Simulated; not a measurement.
**AlGa3O6: stable or not**

It was reached by relaxing an invented guess, and it needn't be the stable form of this composition.

All numbers below come from DFT PBE, scalar-relativistic, plane waves, PAW. The final run on the 10-atom cell used 420 eV, a Γ-centred 6×6×6 mesh, 0.02 eV smearing and no spin polarisation.

```
CELL_PARAMETERS angstrom
2.49775 1.44207 4.49758
-2.49775 1.44207 4.49758
0.00000 -2.88415 4.49758
ATOMIC_POSITIONS crystal
Al 0.85036 0.85036 0.85036
Ga 0.64061 0.64061 0.64061
Ga 0.14499 0.14499 0.14499
Ga 0.35575 0.35575 0.35575
O 0.05300 0.45705 0.74865
O 0.74865 0.05300 0.45705
O 0.45705 0.74865 0.05300
O 0.94723 0.56714 0.23521
O 0.23521 0.94723 0.56714
O 0.56714 0.23521 0.94723
```

Formation energies are uncorrected and refer to the elements' standard structures at the same level (O₂ as a molecule).

Question: These tests were run: energy against the elements; phonons on a 2×2×2 q mesh; elastic tensor. What do they show?

Answer:

```json
{"test": "energy against the elements", "result": "−2.083 eV/atom"}
{"test": "phonons on a 2×2×2 q mesh", "result": "no imaginary mode on the mesh"}
{"test": "elastic tensor", "result": "least eigenvalue 71 GPa"}
```

It fails none of these tests. Whether a mixture of other phases lies lower isn't tested here.

The run for the phonons used a 6×6×6 k mesh. The run for the elastic tensor used a 6×6×6 k mesh.

Wall-clock times, where recorded: PBE single point (10 atoms), 5.1 s; PBE cell relaxation (2 runs, 10 atoms), 16 to 50 s each; PBE elastic-constant run (10 atoms), 8.7 min; PBE phonon run, 25 min. They ran on 4 threads of Intel Xeon at 2.7 GHz. This isn't a like-for-like benchmark. The hosts were shared, and the program was a development build.
